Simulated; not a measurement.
Band table of MgSc

```
Mg Sc
1.0
     2.64989    0.00000    0.00000
     0.00000    2.64989    0.00000
     0.00000    0.00000    2.64989
Mg Sc
1 1
Direct
  0.00000 0.00000 0.00000
  0.50000 0.50000 0.50000
```

The base volume is that of a database entry, with shape and atoms relaxed on PAW files at held volume, so it needn't be at zero pressure; the structure needn't be the stable phase, at rest or compressed.

All numbers are PBE results (scalar-relativistic) from the program, with a Γ-centred 10×10×10 k mesh, Fermi–Dirac smearing of 0.05 eV, no spin polarisation. Methods: LAPW: all electrons, basis error target 1 meV/atom.

This run: volume at 0.4 of the series' base cell.

Path points, in fractions of the reciprocal vectors: Γ (0.000, 0.000, 0.000), X (0.000, 0.500, 0.000), M (0.500, 0.500, 0.000), R (0.500, 0.500, 0.500). The distance column jumps between branches of the path. Levels in eV from the Fermi level; bands 12 to 16, counted from the lowest band of the run. The gap is zero, the pressure 207.2 GPa.

```
# k(1/Å) point b12 b13 b14 b15 b16
0.000 Γ -7.19 -1.99 -1.99 5.82 5.82
0.198 - -6.98 -1.89 -1.83 5.52 5.52
0.395 - -6.40 -1.61 -1.40 4.81 4.81
0.593 - -5.56 -1.18 -0.92 4.01 4.01
0.790 - -4.60 -0.68 -0.68 3.34 3.34
0.988 - -3.70 -0.84 -0.25 2.89 2.89
1.186 X -3.25 -1.06 -0.07 2.74 2.74
1.383 - -3.04 -1.29 0.08 2.61 2.75
1.581 - -2.47 -1.94 0.54 2.47 2.79
1.778 - -2.77 -1.74 1.28 2.53 2.84
1.976 - -3.53 -1.06 2.12 2.71 2.89
2.174 - -4.05 -0.55 2.74 2.88 2.92
2.371 M -4.23 -0.35 2.94 2.94 2.95
2.651 - -3.89 -0.73 2.55 2.82 3.09
2.930 - -3.39 -1.32 1.54 2.43 3.51
3.209 - -4.25 -1.00 0.28 2.35 4.13
3.489 - -5.66 -1.23 -0.88 3.63 4.86
3.768 - -6.77 -1.77 -1.70 5.19 5.52
4.048 Γ -7.19 -1.99 -1.99 5.82 5.82
4.390 - -6.57 -1.61 -1.61 5.18 5.25
4.732 - -4.99 -0.62 -0.62 3.71 3.71
5.074 - -3.30 -0.04 -0.04 2.70 2.70
5.417 - -2.67 -1.15 -1.15 4.05 4.05
5.759 - -2.62 -2.21 -2.21 6.23 6.23
6.101 R -2.58 -2.58 -2.58 8.39 8.39
6.381 - -2.67 -2.39 -2.22 6.29 6.76
6.660 - -2.76 -1.79 -1.27 4.22 4.40
6.940 - -2.63 -0.81 -0.63 2.46 3.00
7.219 - -2.15 -1.66 0.50 1.10 4.06
7.498 - -2.82 -1.45 0.23 1.94 3.31
7.778 X -3.25 -1.06 -0.07 2.74 2.74
9.454 R -2.58 -2.58 -2.58 8.39 8.39
9.652 - -2.71 -2.40 -2.40 6.56 8.38
9.850 - -3.05 -1.86 -1.86 4.47 7.97
10.047 - -3.47 -0.99 -0.99 2.55 7.00
10.245 - -3.86 0.15 0.15 1.01 5.79
10.442 - -4.13 0.00 1.49 1.49 4.41
10.640 M -4.23 -0.35 2.94 2.94 2.95
```

Cost: the run behind this (2 atoms in its input) took 9.2 s of wall time on one thread of Arm Neoverse V1, with a peak memory of 0.3 GiB. Launch command: `dft run input.yaml --threads 1 --pin off --max-ram 2048MiB --backend cpu --events-out ev --progress --plain --runs-dir out`. The host was shared, so the time is rough. The program was a development build.
